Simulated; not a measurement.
## BBr₃: reading a single point

```yaml
crystal:
  lattice:
    - [3.18185, 5.51112, 0.00000]
    - [-3.18185, 5.51112, 0.00000]
    - [0.00000, 0.00000, 6.85563]
  atoms:
    - { symbol: Br, position: [0.04550, 0.33080, 0.25000] }
    - { symbol: Br, position: [0.66920, 0.37630, 0.75000] }
    - { symbol: Br, position: [0.62370, 0.04550, 0.25000] }
    - { symbol: Br, position: [0.95450, 0.66920, 0.75000] }
    - { symbol: Br, position: [0.33080, 0.62370, 0.25000] }
    - { symbol: Br, position: [0.37630, 0.95450, 0.75000] }
    - { symbol: B, position: [0.33330, 0.33340, 0.25000] }
    - { symbol: B, position: [0.66660, 0.66670, 0.75000] }
```

Level: r2SCAN, no spin polarisation; 500 eV; 5×5×4 Γ-centred mesh; gaussian occupations (width 0.2 eV); the program, fixed geometry.

(1) Is the cell too large or too small?

(2) What is the band gap?

(3) Which orbitals make up the band edges?

(4) Where is the largest force?

Origin: a known structure type with other elements, at an estimated volume, so it need not be a known compound. Caveats: atoms or cell far from equilibrium; wide smearing.

Answers

(1) The pressure is 4.3 GPa (compression positive), so with the atoms held at these fractions the cell would first expand; the forces are large, so a full relaxation may end otherwise. The principal stresses 0.5, 6.2, 6.2 GPa differ, so its shape would change too.

(2) The gap is 4.08 eV, indirect (the least direct gap found is 4.50 eV).

(3) Within 0.7 eV of the edges, the states project mainly on Br p (100 %) below the gap and on B p (61 %) and Br p (30 %) above it.

(4) The largest is on Br2 (and as large on other atoms): 1.55 eV/Å, components (0.83, -1.32, 0.00). It makes 178° with the line to a nearest neighbour, B8 at 1.84 Å, pointing away from it.

Timing: the run behind this (8 atoms in its input) needed 2.3 min on one thread (processor not recorded). The program was a development build.
